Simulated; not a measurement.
**²⁰⁹Bi nuclear quadrupole resonance in Bi4Se3 under strain**

Cell: a structure deposited in the COD, relaxed with PBE at fixed cell and then changed (z stretched by 1 %, ions relaxed).

```xyz
7
Lattice="2.1350 1.2326 13.4667 -2.1350 1.2326 13.4667 0.0000 -2.4653 13.4667" Properties=species:S:1:pos:R:3 pbc="T T T"
Bi    0.0000    0.0000    5.8484
Bi    0.0000    0.0000   34.5516
Bi    0.0000    0.0000   11.6139
Bi    0.0000    0.0000   28.7861
Se    0.0000    0.0000   16.8554
Se    0.0000    0.0000   23.5445
Se    0.0000    0.0000    0.0000
```

Sites (sets of like atoms) are named by element and the number of their first atom in this list.

Computed with an electronic-structure code: DFT, PBE, plane waves and PAW, scalar-relativistic, 420 eV cutoff, Γ-centred 13×13×13 k-points, Fermi–Dirac smearing 0.05 eV.

²⁰⁹Bi: I = 9/2, Q = -516.0 mb (year-2017 value). Static lattice, zero field.

Q: At which frequencies do the ²⁰⁹Bi NQR lines lie?

A: For I = 9/2 and η = 0 the lines are |C_Q|/24 times 1, 2, 3 and 4; η shifts the lowest up most.

| site | atoms | V_zz (10²¹ V/m²) | C_Q (MHz) | η | line frequencies (MHz) |
| --- | --- | --- | --- | --- | --- |
| Bi1 | 1, 2 | 7.04 | -87.9 | 0.00 | 3.66, 7.32, 11.0, 14.6 |
| Bi3 | 3, 4 | -4.66 | 58.2 | 0.00 | 2.42, 4.85, 7.27, 9.70 |

An axis of threefold or higher order runs through Bi1 and Bi3, so V_zz lies along it and η is zero.

With no gap above 0.1 eV, as in a metal, the gradients can converge slowly in k. Spin–orbit coupling is left out, which by the program's warning shifts gradients at and beside heavy atoms such as Bi by some per cent, and by up to a factor of two. Newer work puts Q(²⁰⁹Bi) near −420 mb, which would lower these couplings by about a fifth.

The relaxation (3 steps) took 3.3 min of wall time (3.3 min of CPU time) and 2.6 GiB at its peak, on 1 thread of Intel Xeon 6975P-C (Granite Rapids) (x86_64; 16 cores open to the job, memory cap 3.0 GiB, no GPU), a shared host with a load of 0.2 a core.
